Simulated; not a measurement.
Theory: DFT PBE, scalar-relativistic, plane waves, PAW. Settings: cutoff 420 eV, Γ-centred meshes spaced at most about 0.3 Å⁻¹ (2π included), Gaussian smearing. No spin polarisation.

Temperature and zero-point effects are left out.

Two forms of Sn3GeO8 were relaxed alike.

A.

Space group Cmmm (No. 65). a = 6.692 Å, b = 6.721 Å, c = 6.319 Å, α = 90.00°, β = 90.00°, γ = 90.00°
```json
{"atom": "Sn", "site": "2c", "symmetry": "mmm", "x": "0.5000", "y": "0.0000", "z": "0.5000"}
{"atom": "Sn", "site": "4k", "symmetry": "mm2", "x": "0.0000", "y": "0.0000", "z": "0.7565"}
{"atom": "Ge", "site": "2b", "symmetry": "mmm", "x": "0.5000", "y": "0.0000", "z": "0.0000"}
{"atom": "O", "site": "4g", "symmetry": "2mm", "x": "0.2072", "y": "0.0000", "z": "0.0000"}
{"atom": "O", "site": "4h", "symmetry": "2mm", "x": "0.1923", "y": "0.0000", "z": "0.5000"}
{"atom": "O", "site": "8n", "symmetry": "m..", "x": "0.5000", "y": "0.8128", "z": "0.7660"}
```

B.

Space group R-3:H (No. 148). a = 7.096 Å, b = 7.096 Å, c = 8.964 Å, α = 90.00°, β = 90.00°, γ = 120.00°
| atom | site | symmetry | x | y | z |
| --- | --- | --- | --- | --- | --- |
| Sn | 9e | -1 | 0.5000 | 0.5000 | 0.0000 |
| Ge | 3a | -3. | 0.0000 | 0.0000 | 0.0000 |
| O | 6c | 3. | 0.3333 | 0.6667 | 0.0183 |
| O | 18f | 1 | 0.9261 | 0.3851 | 0.2233 |

Task: Which is lower in energy, and by how much?

Result: A is lower, by 109 meV/atom. A has Sn and Ge ordered on rutile sites, space group Cmmm (No. 65), 11.8 Å³/atom and a gap of 0.63 eV on its mesh; B has Sn and Ge ordered on pyrite sites, space group R-3 (No. 148), 10.9 Å³/atom and a gap of 0.60 eV. The lower one is the more open, so pressure narrows the difference. In A, around Sn on a site of symmetry mmm lie 6 O at 2.06–2.10 Å; Ge has 6 O at 1.94–1.96 Å; around O on a site of symmetry 2mm lie 1 Ge at 1.96 Å and 2 Sn at 2.07 Å; 3 more sites not described. In B, Sn is surrounded by 6 O at 2.06–2.16 Å; around Ge lie 6 O at 1.95 Å; around O on a site of symmetry 3 lie 3 Sn at 2.06 Å; 1 more site not described. Both come from invented guesses. Shaken at random and relaxed again, B came back. Checks on B: no imaginary mode at Γ (other wave vectors untested).

Kohn–Sham gaps at this level usually fall short of measured ones. Cells without such a test can be saddle points.
